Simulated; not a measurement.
Calculated with an electronic-structure code: KCoF$_{3}$, relaxation

Run with:

```bash
dft run input.yaml --threads 2 --pin off --max-ram 4096MiB --backend cpu --events-out ev --progress --plain --runs-dir out
```

Input:

```yaml
crystal:
  lattice:
    - [0.0, 4.12233174, 4.12233174]
    - [4.12233174, 0.0, 4.12233174]
    - [4.12233174, 4.12233174, 0.0]
  symmetry: { detect: false, time_reversal: true }
  atoms:
    - { symbol: Co, position: [0.0, 0.0, 0.0], spin: 3.0 }
    - { symbol: Co, position: [0.5, 0.5, 0.5], spin: -3.0 }
    - { symbol: F, position: [0.75, 0.25, 0.25] }
    - { symbol: F, position: [0.25, 0.75, 0.75] }
    - { symbol: F, position: [0.25, 0.75, 0.25] }
    - { symbol: F, position: [0.75, 0.25, 0.75] }
    - { symbol: F, position: [0.25, 0.25, 0.75] }
    - { symbol: F, position: [0.75, 0.75, 0.25] }
    - { symbol: K, position: [0.25, 0.25, 0.25] }
    - { symbol: K, position: [0.75, 0.75, 0.75] }
kpoints:
  mp_grid: { grid: [5, 5, 5], shift: [0, 0, 0] }
magnetization:
  spin_polarized: true
scf:
  occupations: { method: fermi_dirac }
  lower_state_search: "off"
hamiltonian:
  pseudopotentials: { kind: paw }
  xc: pbe
basis:
  ecutwfc: 420
  fft_grid_basis: typed
relax:
  max_steps: 60
  cell: { p_target: 0.0 }
output:
  forces: true
  stress: true
  eigenvalues: true
  bader: true
  populations: true
  elf: true
  write_potential: true
  volumetric_format: npy
  dos:
    e_range: [-12, 8]
    de: 0.05
    projected: { site_lists: { Co: [Co], F: [F], K: [K] } }
checkpoint:
  read: saved_state
```

Origin of the cell: a known structure type with other elements, at an estimated volume, so it need not be a known compound.

The smearing width isn't typed, so it takes its default of 0.1 eV.

The saved state is a converged single point of the same cell, with its larger moments on Co1 up, Co2 down.

The program first moved the atoms by about 0.01 Å at random, to leave a saddle point that the symmetry would hold.

Steps («new basis» is an SCF on plane waves selected anew at the same cell):

```
step  ΔF (meV/atom)  max force component (eV/Å)  P (GPa)  volume (Å³)  SCF iterations   step was
   1            0.0                       0.171    -0.48       140.11              13   accepted
   2           -0.5                       0.122    -0.18       139.54               8   accepted
   3           -0.8                       0.062     0.03       139.15               7   accepted
   4           -0.8                       0.024     0.01       139.18               7   accepted
   5           -0.8                       0.005     0.00       139.20              12   accepted
   6           -0.8                       0.002     0.00       139.20              16   accepted
   7           -0.5                       0.002    -0.04       139.20               8  new basis
```

Before:

Space group Pm-3m (No. 221); the run's cell has a = 5.830 Å, b = 5.830 Å, c = 5.830 Å, α = 60.00°, β = 60.00°, γ = 60.00°. Shortest distances: Co–F 2.06 Å, F–F 2.91 Å, F–K 2.91 Å, Co–K 3.57 Å.

After:

Space group Imma (No. 74); the run's cell has a = 5.812 Å, b = 5.818 Å, c = 5.818 Å, α = 59.99°, β = 60.03°, γ = 60.03°. Shortest distances: Co–F 2.06 Å, F–K 2.88 Å, F–F 2.90 Å, Co–K 3.55 Å.

```xyz
10
Lattice="0.0000 4.1100 4.1100 4.1165 -0.0019 4.1119 4.1165 4.1119 -0.0019" Properties=species:S:1:pos:R:3 pbc="T T T"
Co   -0.0008    0.0037    0.0027
Co    4.1156    4.1135    4.1126
F     2.0574    4.1221    4.1037
F     6.1739    4.1054    4.1209
F     4.1194    2.0577    4.1141
F     4.1119    6.1697    4.1112
F     4.1120    4.1142    2.0567
F     4.1192    4.1131    6.1684
K     2.0574    2.0723    2.0439
K     6.1741    6.1544    6.1818
```

- Free energy lowered by: 0.5 meV/atom
- Volume change: -0.65 %
- Final pressure: -0.04 GPa
- Relaxation steps listed: 7
- Formation energy (elements under the same functional, gases as molecules, uncorrected): -2.198 eV/atom
- Site moments at the end (small spheres, which read low): Co1 +2.5, Co2 -2.5 μB
- Total moment: 0.00 μB

Caveats: the program displaced the start to leave a saddle point.

Time: 12 min on 2 threads of Arm Neoverse V1, with other jobs on the host, peak memory 0.98 GiB, from a saved density.
